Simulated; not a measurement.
The calculation used an electronic-structure code, DFT PBE, scalar-relativistic, plane waves, PAW. All cells share a 420 eV cutoff and Γ-centred k meshes spaced about 0.3 Å⁻¹ or finer (0.25 for metals, 2π included). No spin polarisation.

Relaxed forms of Ca₃As₂:

Cell 1.

Space group R-3c:H (No. 167). a = 7.693 Å, b = 7.693 Å, c = 18.149 Å, α = 90.00°, β = 90.00°, γ = 120.00°
```
atom  site  symmetry       x       y       z
  Ca   18e        .2  0.3749  0.0000  0.2500
  As    6b       -3. 0.0000  0.0000  0.0000
  As    6a        32  0.3333  0.6667  0.9167
```

Cell 2.

Space group P-3m1 (No. 164). a = 4.810 Å, b = 4.810 Å, c = 7.165 Å, α = 90.00°, β = 90.00°, γ = 120.00°
| atom | site | symmetry | x | y | z |
| --- | --- | --- | --- | --- | --- |
| Ca | 1a | -3m. | 0.0000 | 0.0000 | 0.0000 |
| Ca | 2d | 3m. | 0.3333 | 0.6667 | 0.6605 |
| As | 2d | 3m. | 0.3333 | 0.6667 | 0.2271 |

Question: How do gap and energy differ between these forms?

Answer: Gaps on the mesh: 1.26 eV for cell 2, 0.74 eV for cell 1. Lowest in energy is cell 2; cell 1 lies 127 meV/atom higher. The lowest form also has the widest gap. Counting As atoms around Ca (those within 1.25 times the shortest such distance or 1.15 times the sum of covalent radii; a slash parts the counts of unlike sites): cell 1 (R-3c, 31.0 Å³/atom) has Ca 3; cell 2 (anti-La2O3 (A sesquioxide) type, P-3m1, 28.7 Å³/atom) has Ca 4/6.

Gaps are read on each cell's k mesh and can be smaller between its points; Kohn–Sham gaps at this level usually fall short of measured ones. With atoms moved at random, cell 2 came back. Cell 1 had no clear such test and can be a saddle point. Some candidate types were left out of the draw beforehand, so a known form may be missing.

Wall time of the runs, where recorded: PBE cell relaxation (2 runs, 5 to 10 atoms), 8.3 to 12 min each on one thread; PBE phonon run, 33 min on 3 threads. They ran on Intel Xeon at 2.5 GHz (Skylake/Cascade Lake). Launch command of the longest: `dft run input.yaml --threads 3 --pin off --max-ram 7680MiB --backend cpu --events-out ev --progress --plain --runs-dir out`. This isn't a like-for-like benchmark. The hosts were shared with other jobs. The program was a development build.
